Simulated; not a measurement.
**Ba₂CuSbO₆, relaxation**

Input:

```yaml
crystal:
  lattice:
    - [0.0, 3.89160835, 3.89160835]
    - [3.89160835, 0.0, 3.89160835]
    - [3.89160835, 3.89160835, 0.0]
  atoms:
    - { symbol: Cu, position: [0.0, 0.0, 0.0], spin: 1.0 }
    - { symbol: Sb, position: [0.5, 0.5, 0.5] }
    - { symbol: Ba, position: [0.25, 0.25, 0.25] }
    - { symbol: Ba, position: [0.75, 0.75, 0.75] }
    - { symbol: O, position: [0.754393534, 0.245606466, 0.245606466] }
    - { symbol: O, position: [0.245606466, 0.754393534, 0.754393534] }
    - { symbol: O, position: [0.245606466, 0.754393534, 0.245606466] }
    - { symbol: O, position: [0.754393534, 0.245606466, 0.754393534] }
    - { symbol: O, position: [0.245606466, 0.245606466, 0.754393534] }
    - { symbol: O, position: [0.754393534, 0.754393534, 0.245606466] }
kpoints:
  mp_grid: { grid: [5, 5, 5], shift: [0, 0, 0] }
magnetization:
  spin_polarized: true
scf:
  occupations: { method: gaussian, width: 0.0367 }
  lower_state_search: "off"
hamiltonian:
  pseudopotentials: { kind: paw }
  xc: pbe
basis:
  ecutwfc: 420
  fft_grid_basis: typed
relax:
  max_steps: 80
  cell: { p_target: 0.0 }
output:
  forces: true
  stress: true
  eigenvalues: true
  bader: true
  populations: true
  elf: true
  write_potential: true
  volumetric_format: npy
  dos:
    e_range: [-12, 8]
    de: 0.05
    projected: { site_lists: { Ba: [Ba], Cu: [Cu], O: [O], Sb: [Sb] } }
checkpoint:
  read: saved_state
```

Run with:

```bash
dft run input.yaml --threads 2 --pin off --max-ram 4096MiB --backend cpu --events-out ev --progress --plain --runs-dir out
```

Origin of the cell: a known structure type with other elements, at an estimated volume, so it need not be a known compound.

The saved state is a converged single point of the same cell, with its larger moments on Cu1 up.

Output (shortened):

```
Pseudopotentials: kind: paw
Pseudopotential: Cu, paw, valence charge 19, recommended cutoff 420 eV (normal), Cu.paw
Pseudopotential: Sb, paw, valence charge 15, recommended cutoff 420 eV (normal), Sb.paw
Pseudopotential: Ba, paw, valence charge 10, recommended cutoff 420 eV (normal), Ba.paw
Pseudopotential: O, paw, valence charge 6, recommended cutoff 420 eV (normal), O.paw
Functional definition: PBE
  exchange = pbe_x(kappa = kappa, mu = beta*pi^2/3)
  correlation = pbe_c(beta = beta)
Crystal: 10 atoms, lattice volume = 117.874 Å³
Basis set: ecut = 420 eV, 2277 PW (Γ), exchange–correlation on 80×80×80 points (8 copies of the dense FFT grid, shifted against one another)
Bands: 56, of which v1, the nominal top of the filled ones, is band 45 counted from 1 (44 counted from 0)
[… 14 lines left out …]
Starting moments: Σ|m| = 1 μB on 1 of 10 sites; this step starts from the density that it was given
Functional: x = pbe(κ = 0.804, μ = 0.219515), c = pbe(β = 0.066725)
SCF iter   1: F=—  HF=-28414.397220 eV  Δρ=8.12e-3  dr2=1.60e-2  dr2_m=8.03e-3  M=0.464 μB ∫|m|=0.487 μB
SCF iter   2: F=—  HF=-28414.518992 eV  Δρ=5.13e-3  dr2=7.63e-3  dr2_m=9.86e-6  M=0.464 μB ∫|m|=0.488 μB
SCF iter   3: F=—  HF=-28414.582991 eV  Δρ=1.53e-3  dr2=1.77e-3  dr2_m=2.61e-5  M=0.464 μB ∫|m|=0.488 μB
SCF iter   4: F=—  HF=-28414.587879 eV  Δρ=2.31e-4  dr2=6.06e-5  dr2_m=3.36e-6  M=0.464 μB ∫|m|=0.489 μB
SCF iter   5: F=—  HF=-28414.588037 eV  Δρ=9.54e-5  dr2=7.39e-6  dr2_m=4.13e-7  M=0.464 μB ∫|m|=0.489 μB
SCF iter   6: F=—  HF=-28414.588086 eV  Δρ=3.96e-5  dr2=1.34e-6  dr2_m=4.14e-7  M=0.464 μB ∫|m|=0.490 μB
[… 3 lines left out …]
SCF iter  10: F=—  HF=-28414.587997 eV  Δρ=1.12e-5  dr2=1.90e-8  dr2_m=8.61e-8  M=0.464 μB ∫|m|=0.490 μB
SCF iter  11: F=—  HF=-28414.587999 eV  Δρ=1.25e-5  dr2=5.82e-10  dr2_m=1.58e-7  M=0.464 μB ∫|m|=0.490 μB
SCF iter  12: F=—  HF=-28414.588002 eV  Δρ=3.75e-5  dr2=1.95e-6  dr2_m=2.04e-7  M=0.464 μB ∫|m|=0.491 μB
SCF iter  13: F=-28414.588002 eV  HF=-28414.588002 eV  Δρ=1.37e-5  dr2=9.22e-8  dr2_m=7.36e-8  M=0.464 μB ∫|m|=0.491 μB
SCF iter  14: F=-28414.588002 eV  HF=-28414.588002 eV  Δρ=2.46e-6  dr2=3.83e-9  dr2_m=2.00e-9  M=0.464 μB ∫|m|=0.491 μB
SCF iter  15: F=-28414.588002 eV  HF=-28414.588002 eV  Δρ=4.19e-7  dr2=3.10e-10  dr2_m=2.02e-11  M=0.464 μB ∫|m|=0.490 μB
relax step   1: F+E_penalty+E_count = -28414.588002 eV  Δ(F+E_penalty+E_count) = +0.000e0 eV  max|allowed force component| = 6.585e-1 eV/Å  Δτ_max = 0.0000 Å  P = +24.746 GPa  Ω = 117.874 Å³ […]
relax step   2: F+E_penalty+E_count = -28415.660954 eV  Δ(F+E_penalty+E_count) = -1.073e0 eV  max|allowed force component| = 8.419e-1 eV/Å  Δτ_max = 0.0033 Å  P = +1.836 GPa  Ω = 132.494 Å³ […]
relax step   3: F+E_penalty+E_count = -28415.737756 eV  Δ(F+E_penalty+E_count) = -7.680e-2 eV  max|allowed force component| = 5.175e-1 eV/Å  Δτ_max = 0.0169 Å  P = +0.325 GPa  Ω = 134.125 Å³ […]
relax step   4: F+E_penalty+E_count = -28415.776711 eV  Δ(F+E_penalty+E_count) = -3.896e-2 eV  max|allowed force component| = 4.098e-2 eV/Å  Δτ_max = 0.0265 Å  P = +0.375 GPa  Ω = 134.852 Å³ […]
relax step   5: F+E_penalty+E_count = -28415.776358 eV  Δ(F+E_penalty+E_count) = +3.531e-4 eV  max|allowed force component| = 1.127e-3 eV/Å  Δτ_max = 0.0014 Å  P = +0.052 GPa  Ω = 135.095 Å³ […]
relax step   6: F+E_penalty+E_count = -28415.776177 eV  Δ(F+E_penalty+E_count) = +1.806e-4 eV  max|allowed force component| = 8.470e-5 eV/Å  Δτ_max = 0.0001 Å  P = -0.003 GPa  Ω = 135.149 Å³ […]
relax step   7: F+E_penalty+E_count = -28415.910736 eV  Δ(F+E_penalty+E_count) = -1.346e-1 eV  max|allowed force component| = 3.227e-5 eV/Å  Δτ_max = 0.0000 Å  P = +1.422 GPa  Ω = 135.149 Å³  stress off target by 1.42e0 GPa […]
relax step   8: F+E_penalty+E_count = -28415.912575 eV  Δ(F+E_penalty+E_count) = -1.838e-3 eV  max|allowed force component| = 5.468e-3 eV/Å  Δτ_max = 0.0022 Å  P = +0.159 GPa  Ω = 136.541 Å³ […]
relax step   9: F+E_penalty+E_count = -28415.911865 eV  Δ(F+E_penalty+E_count) = +7.095e-4 eV  max|allowed force component| = 1.475e-4 eV/Å  Δτ_max = 0.0006 Å  P = -0.020 GPa  Ω = 136.758 Å³ […]
relax step  10: F+E_penalty+E_count = -28415.917813 eV  Δ(F+E_penalty+E_count) = -5.948e-3 eV  max|allowed force component| = 1.300e-5 eV/Å  Δτ_max = 0.0000 Å  P = -0.004 GPa  Ω = 136.758 Å³  stress off target by 3.91e-3 GPa […]
SCF 10 converged in 7 iterations: F = -28415.917813 eV  dr2 = 3.43e-11
basis re-selected at this cell: Δ(F+E_penalty+E_count) = -5.948e-3 eV, ΔP = +0.016 GPa vs the last step (what re-selecting the basis moved, of the pressure what is left beyond the Pulay corre […]
SCF converged after 7 iterations
Magnetization: 0.4644 μB (45.2322 up, 44.7678 down)
Absolute magnetization: 0.4901 μB (∫|ρ↑−ρ↓|, with the PAW one-centre terms)
Spin contamination: 0.0068 ħ² per cell (⟨S²⟩ above its minimum at these occupations)
Per-site moments (μB) at R_I (Å): [(0.237481, 0.849495), (0.002968, 0.837310), (-0.000200, 1.192767), (-0.000200, 1.192767), (0.035640, 0.837310), (0.035640, 0.837310), (0.035640, 0.837310), […]
Free energy (F): -28415.917813 eV
Harris-Foulkes:  -28415.917813 eV  (|F-HF|=3.64e-11)
Internal energy: -28415.913075 eV  (E = F + TS)
E sigma→0 (E₀):  -28415.915444 eV
Entropy (-TS):   -0.004738 eV (-0.474 meV/atom)
Fermi energy:    9.813007 eV
--- Per-component energies (eV) ---
  E_band       = -568.432902
  E_kinetic    = 1892.927919
  E_local      = -9613.738731  (includes V_loc(G=0)·N_el)
  E_nonlocal   = 1157.063033
  E_hartree    = 4138.829193
  E_xc         = -1009.308080
  E_vxc        = -1051.634190  (∫ρ·V_xc dr)
  E_paw        = -17638.094347  (= ΣΔE_a)
  E_vpaw       = -1230.724510  (= ΣTr[D̂ρ^β])
  E_aug_tail   = 0.014782  (compensation charges beyond the density's cutoff)
  E_ewald      = -7343.606843
  E_smearing   = -0.004738  (= −TS)
  Σ components = -28415.917813   (vs F -28415.917813, Δ=0.00e0)
--- Forces (eV/Å), atoms counted from 1 ---
  atom   1  Cu    -0.000000     0.000000    -0.000000
  atom   2  Sb     0.000000    -0.000000     0.000000
  atom   3  Ba     0.000000    -0.000000     0.000000
  atom   4  Ba     0.000000     0.000000     0.000000
  atom   5  O      0.000013     0.000000     0.000000
  atom   6  O     -0.000013    -0.000000    -0.000000
  atom   7  O      0.000000     0.000013     0.000000
  atom   8  O     -0.000000    -0.000013    -0.000000
  atom   9  O     -0.000000    -0.000000     0.000013
  atom  10  O      0.000000     0.000000    -0.000013
  max |Σ_I F_I| component: 2.20e-17 eV/Å
--- Stress (GPa, compression-positive) ---
       -0.003906      -0.000000      -0.000000
       -0.000000      -0.003906      -0.000000
       -0.000000      -0.000000      -0.003906
  P = ⅓ Tr σ = -0.0039 GPa (-0.039 kbar)
--- Relaxed structure (8 steps of the walk, 8 accepted, 2 SCFs on fresh bases) ---
  F+E_penalty+E_count = -28415.917813 eV   max|allowed force component| = 1.300e-5 eV/Å   (the final SCF, on the basis selected at the relaxed cell)
  cell:  # Å, volume = 136.7579 Å³
    - [0.0, 4.089223, 4.089223]
    - [4.089223, 0.0, 4.089223]
    - [4.089223, 4.089223, 0.0]
  atoms:
    - { symbol: Cu, position: [-5.321e-19, 0.0, 3.036e-19] }
    - { symbol: Sb, position: [0.500000, 0.500000, 0.500000] }
    - { symbol: Ba, position: [0.250000, 0.250000, 0.250000] }
    - { symbol: Ba, position: [0.75, 0.75, 0.75] }
    - { symbol: O, position: [0.748194, 0.251806, 0.251806] }
    - { symbol: O, position: [0.251806, 0.748194, 0.748194] }
    - { symbol: O, position: [0.251806, 0.748194, 0.251806] }
    - { symbol: O, position: [0.748194, 0.251806, 0.748194] }
    - { symbol: O, position: [0.251806, 0.251806, 0.748194] }
    - { symbol: O, position: [0.748194, 0.748194, 0.251806] }
--- Löwdin populations: 10 sites ---
  site symbol       q [e]    m [muB]
     0     Cu     17.7149     0.2102
     1     Sb     12.9877    -0.0031
     2     Ba      8.2403    -0.0006
     3     Ba      8.2403    -0.0006
     4      O      6.9840     0.0428
     5      O      6.9840     0.0428
     6      O      6.9840     0.0428
     7      O      6.9840     0.0428
     8      O      6.9840     0.0428
     9      O      6.9840     0.0428
  spilling = 0.010146 (of n_electrons = 90.000000)
--- Bader charges: 10 sites ---
  site symbol  charge [e]  shift [e]    m [muB]
     0     Cu      1.2924     0.0040     0.2357
     1     Sb      2.7220     0.0121     0.0065
     2     Ba      1.5556     0.0000    -0.0015
     3     Ba      1.5556     0.0000    -0.0015
     4      O     -1.1876     0.0027     0.0375
     5      O     -1.1876     0.0027     0.0375
     6      O     -1.1876     0.0027     0.0375
     7      O     -1.1876     0.0027     0.0375
     8      O     -1.1876     0.0027     0.0375
     9      O     -1.1876     0.0027     0.0375
  estimated error of the sums over rays = 6.4e-4 e
```

The starting structure.

Space group Fm-3m (No. 225); the run's cell has a = 5.504 Å, b = 5.504 Å, c = 5.504 Å, α = 60.00°, β = 60.00°, γ = 60.00°. Shortest distances: Cu–O 1.91 Å, O–Sb 1.98 Å, O–O 2.70 Å, Ba–O 2.75 Å, Ba–Cu 3.37 Å, Ba–Sb 3.37 Å.

The relaxed structure.

Space group Fm-3m (No. 225); the run's cell has a = 5.783 Å, b = 5.783 Å, c = 5.783 Å, α = 60.00°, β = 60.00°, γ = 60.00°. Shortest distances: O–Sb 2.03 Å, Cu–O 2.06 Å, O–O 2.87 Å, Ba–O 2.89 Å, Ba–Sb 3.54 Å, Ba–Cu 3.54 Å.

```
Free energy lowered by                                                                 : 133.0 meV/atom
Volume change                                                                          : 16.02 %
Final pressure                                                                         : 0.00 GPa
Relaxation steps listed                                                                : 10
Formation energy (elements under the same functional, gases as molecules, uncorrected) : -1.736 eV/atom
Gap on the mesh                                                                        : none (metal)
Total moment                                                                           : 0.46 μB
```

Caveats: no spin-orbit coupling, though heavy elements are present; the magnetic state was chosen at the start cell and may not be the lowest after relaxing; the relaxation held the start's symmetry, so the end may be a saddle point.

It ran for 97 s on 2 threads of Arm Neoverse V2 (shared host), peak memory 0.56 GiB, from a saved density.
